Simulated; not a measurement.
# 4 guesses for Al3BSb4 and where they end

All numbers below come from DFT PBE, scalar-relativistic, plane waves, PAW. Settings: cutoff 420 eV, Γ-centred meshes spaced at most about 0.3 Å⁻¹, and about 0.25 Å⁻¹ or finer for metals (2π included), Gaussian smearing. No spin polarisation in the final relaxations.

Each guess was relaxed in cell and atoms at zero pressure, within the symmetry of its start. All energies are static (0 K, no zero-point motion). Coordination counts Sb atoms around Al and B (those within 1.25 times the shortest such distance or 1.15 times the sum of covalent radii; a plus sign parts nearer from farther groups). For orderings, «n of Z unlike» gives the unlike atoms among the Z nearest shared sites at the start, averaged over those sites.

```
guess                                    made from  start group  V start (Å³/atom)  end group  V end (Å³/atom)  coordination at the end  gap on mesh (eV)  E over the lowest end (meV/atom)
    1     Al/B on wurtzite sites, 3.0 of 12 unlike         P3m1               21.9          ?                ?                        ?                 ?                                 ?
    2  Al/B on zinc blende sites, 4.0 of 12 unlike        P-4m2               21.9      P-4m2             27.0                Al 4, B 4              0.19                                51
    3  Al/B on zinc blende sites, 6.0 of 12 unlike        P-43m               21.9      P-43m             27.0                Al 4, B 4                 0                                37
    4  Al/B on zinc blende sites, 6.0 of 12 unlike        I-42m               21.9      I-42m             26.8                Al 4, B 4              0.69                                 0
```

Guess 1 as it starts:

```
Al B Sb
1.0
     3.94512    0.00000    0.00000
    -1.97256    3.41657    0.00000
     0.00000    0.00000   12.98034
Al B Sb
3 1 4
Cartesian
  1.9726 1.1389 3.2475
  1.9726 1.1389 9.7377
  0.0000 2.2777 6.4926
  0.0000 2.2777 0.0025
  1.9726 1.1389 5.6771
  1.9726 1.1389 12.1673
  0.0000 2.2777 2.4320
  0.0000 2.2777 8.9222
```

Problem. Fill in the missing row: what does this guess relax into, and where does it rank?

Solution. It ends in Al and B ordered on wurtzite sites, space group P3m1 (No. 156), with a = 4.220 Å, c = 14.104 Å, 27.2 Å³/atom and no gap. It lies 74 meV/atom over the lowest end, above guess 2 and so the highest of the set. Counting Sb atoms around Al and B, this end has Al 4, B 1+3 and the lowest (guess 4) has Al 4, B 4.

```cif
data_structure
_symmetry_space_group_name_H-M 'P3m1'
_symmetry_Int_Tables_number 156
_cell_length_a 4.2205
_cell_length_b 4.2205
_cell_length_c 14.1038
_cell_angle_alpha 90.000
_cell_angle_beta 90.000
_cell_angle_gamma 120.000
_cell_volume 217.56
loop_
_atom_site_label
_atom_site_type_symbol
_atom_site_symmetry_multiplicity
_atom_site_Wyckoff_symbol
_atom_site_fract_x
_atom_site_fract_y
_atom_site_fract_z
_atom_site_occupancy
Al1 Al 1 c 0.66667 0.33333 0.23997 1
Al2 Al 1 c 0.66667 0.33333 0.76187 1
Al3 Al 1 b 0.33333 0.66667 0.50080 1
B1 B 1 b 0.33333 0.66667 0.00393 1
Sb1 Sb 1 c 0.66667 0.33333 0.43001 1
Sb2 Sb 1 c 0.66667 0.33333 0.95412 1
Sb3 Sb 1 b 0.33333 0.66667 0.16849 1
Sb4 Sb 1 b 0.33333 0.66667 0.69102 1
```

Formation energies are uncorrected and refer to the elements' standard structures at the same level.

Problem. Is the lowest end bound against the elements?

Solution. No: its formation energy is +0.036 eV/atom. A positive value: parting into the elements would lower its energy.

These runs have no spin–orbit coupling, which can matter for Sb. Kohn–Sham gaps at this level usually fall short of measured ones. The missing spin–orbit coupling can work the other way here. The zero gap of P3m1 may come from the functional, which often closes small gaps, or the cell may be a true semimetal. Cells relaxed within their symmetry can be saddle points. A lower structure may well exist outside this small set. Some candidate types were left out of the draw beforehand, so a known form may be missing.

Time and hardware: 4 of the runs behind this (PBE cell relaxation; inputs of 8 atoms) took 64 s to 3.7 min of wall time each, on one thread of Intel Xeon Platinum 8488C (Sapphire Rapids). Launch command: `dft run input.yaml --threads 1 --pin off --max-ram 2560MiB --backend cpu --events-out ev --progress --plain --runs-dir out`. The hosts were shared with other jobs. The program was a development build.
